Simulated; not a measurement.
## Equation of state of phosphorus, simple cubic

Level of theory: DFT, RPBE, plane waves (420 eV) with PAW, scalar-relativistic. The PAW files were generated under PBE, with cores re-solved for the functional.

The cell is scaled uniformly from the relaxed one, with fractional coordinates and shape fixed. Energies are extrapolated to zero smearing, pressures are those at the given smearing. Magnetic state: spin not included.

| V (Å³/atom) | E − E₀ (meV/atom) | P (GPa) |
| --- | --- | --- |
| 13.041 | 99.5 | 19.54 |
| 13.634 | 42.5 | 11.54 |
| 14.227 | 11.9 | 5.44 |
| 14.819 | 0.9 | 0.90 |
| 15.412 | 4.5 | -2.89 |
| 16.005 | 21.4 | -6.24 |
| 16.598 | 49.8 | -8.94 |

(1) Fit a third-order Birch-Murnaghan equation.

## Answers

(1) V₀ = 14.93 Å³/atom, B₀ = 104 GPa, B₀′ = 4.6.

Cost: 7 timed runs behind this (RPBE equation of state) needed 0.42 to 1.2 s of wall time each (median 0.53 s), on 2 threads of Arm Neoverse V2. The hosts were shared, and the program was a development build.
